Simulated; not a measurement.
Input

```yaml
crystal:
  lattice:
    - [4.3517592339, 0.0, 0.0]
    - [-2.175879617, 3.7687340477, 0.0]
    - [0.0, 0.0, 2.6542660702]
  atoms:
    - { symbol: Zn, position: [1.0, 0.0, 1.0] }
    - { symbol: Zn, position: [0.3333333333, 0.6666666667, 0.5] }
    - { symbol: Zn, position: [0.6666666667, 0.3333333333, 0.5] }
hamiltonian:
  xc: pbesol
  pseudopotentials:
    kind: paw
    paw:
      Zn: "pseudopotentials/Zn.paw"
basis:
  ecutwfc: 420
  fft_grid_basis: typed
kpoints:
  mp_grid: { grid: [10, 10, 13], shift: [0, 0, 0] }
magnetization:
  spin_polarized: false
scf:
  occupations: { method: fermi_dirac, width: 0.1 }
  lower_state_search: "off"
output:
  stress: true
```

Terminal output

```
Warning: the record states the generating functional pbe (its physics header spells it `PBE`), which answers neither for hamiltonian.xc's functional nor for the pbesol family's — results may be inconsistent (PPs are generated against a specific XC)
Engine: dft, x86_64-unknown-linux-gnu
Pseudopotentials: kind: paw
Pseudopotential: Zn, paw, valence charge 12, recommended cutoff 420 eV (normal) 
Functional definition: PBEsol
  exchange = pbesol_x
  correlation = pbesol_c
Crystal: 3 atoms, lattice volume = 43.532 Å³
Basis set: ecut = 420 eV, 903 PW (Γ)
Bands: 22, of which v1, the nominal top of the filled ones, is band 18 counted from 1 (17 counted from 0)
Symmetry: 24 space group operations
Space group: P6/mmm (ITA 191), of the structure as read, at distance tolerance 3.5e-5 Å
k-points: 98 of 1300
Non-local potential: Zn, projectors of the file, l = 0: 2, l = 1: 2, l = 2: 3, l = 3: 1
PAW form: soft (Blöchl's): semilocal exchange-correlation on the pseudo side does not see the compensation charge
PAW frozen core: Zn, regenerated for the run's functional, and the local potential with it (the file was generated under x = pbe(κ = 0.804, μ = 0.2195149727645171), c = pbe(β = 0.06672455060314922))
PAW one-centre angular grid: Zn, 590 points (default); XC on 64 Gauss nodes
Initial density: superposition of atomic densities (neutral atoms: chi_scale 0, normalization atom), corrected by the library's trained network
Initial wavefunctions: pseudopotential atomic-orbital guess
Functional: x = pbesol(κ = 0.804, μ = 0.12345679012345678), c = pbesol(β = 0.046)
SCF iter   1: F=—  HF=-9842.407278 eV  |F-HF|=—  |Δ(HF+E_count)|=         —  Δρ=4.02e-3  dr2=3.68e-3  ethr=1.77e-3  ⟨swp⟩=5.2  Hψ=9301  notcnv=0
SCF iter   2: F=—  HF=-9842.406886 eV  |F-HF|=—  |Δ(HF+E_count)|=   3.91e-4  Δρ=6.88e-4  dr2=7.80e-5  ethr=1.02e-5  ⟨swp⟩=2.1  Hψ=4679  notcnv=0
SCF iter   3: F=—  HF=-9842.406677 eV  |F-HF|=—  |Δ(HF+E_count)|=   2.09e-4  Δρ=4.92e-4  dr2=4.57e-5  ethr=2.17e-7  ⟨swp⟩=2.0  Hψ=3940  notcnv=0
SCF iter   4: F=—  HF=-9842.406685 eV  |F-HF|=—  |Δ(HF+E_count)|=   7.73e-6  Δρ=1.89e-4  dr2=1.46e-5  ethr=1.27e-7  ⟨swp⟩=2.0  Hψ=3886  notcnv=0
SCF iter   5: F=—  HF=-9842.406680 eV  |F-HF|=—  |Δ(HF+E_count)|=   5.54e-6  Δρ=7.40e-5  dr2=9.75e-7  ethr=4.05e-8  ⟨swp⟩=2.0  Hψ=3864  notcnv=0
SCF iter   6: F=—  HF=-9842.406680 eV  |F-HF|=—  |Δ(HF+E_count)|=   6.27e-7  Δρ=2.40e-5  dr2=9.07e-8  ethr=2.78e-10  ⟨swp⟩=3.3  Hψ=10383  notcnv=0
SCF iter   7: F=-9842.406680 eV  HF=-9842.406680 eV  |F-HF|=5.80e-10  |Δ(HF+E_count)|=   1.31e-7  Δρ=2.10e-6  dr2=5.57e-10  ethr=2.52e-10  ⟨swp⟩=4.2  Hψ=7952  notcnv=0
SCF 1 converged in 7 iterations: F = -9842.406680 eV  dr2 = 5.57e-10
SCF converged after 7 iterations
Free energy (F): -9842.406680 eV
Harris-Foulkes:  -9842.406680 eV  (|F-HF|=5.80e-10)
Internal energy: -9842.376306 eV  (E = F + TS)
E sigma→0 (E₀):  -9842.391493 eV
Entropy (-TS):   -0.030374 eV (-10.125 meV/atom)
Fermi energy:    11.728559 eV
--- Per-component energies (eV) ---
  E_band       = 163.315662
  E_kinetic    = 394.893306
  E_local      = -4516.424299  (includes V_loc(G=0)·N_el)
  E_nonlocal   = 1835.228634
  E_hartree    = 1891.106629
  E_xc         = -409.720782
  E_vxc        = -160.864044  (∫ρ·V_xc dr)
  E_paw        = -5362.783968  (= ΣΔE_a)
  E_vpaw       = -1171.730543  (= ΣTr[D̂ρ^β])
  E_aug_tail   = -0.001100  (compensation charges beyond the density's cutoff)
  E_ewald      = -3677.066792
  E_core_change = 2.392065  (= ΣΔE_core)
  E_smearing   = -0.030374  (= −TS)
  E_closure    = 0.000000  (closes the sum)
  Σ components = -9842.406680   (vs F -9842.406680, Δ=0.00e0)
--- Stress (GPa, compression-positive) ---
       -0.262089      -0.000000       0.000000
       -0.000000      -0.262089       0.000000
        0.000000       0.000000       0.321962
  P = ⅓ Tr σ = -0.0674 GPa (-0.674 kbar)
```

Cost: the PBEsol equation of state behind this (3 atoms in its input) took 3.9 s (wall time) on 2 threads of Intel Xeon Platinum 8259CL (Skylake/Cascade Lake). The host was shared, and the program was a development build.
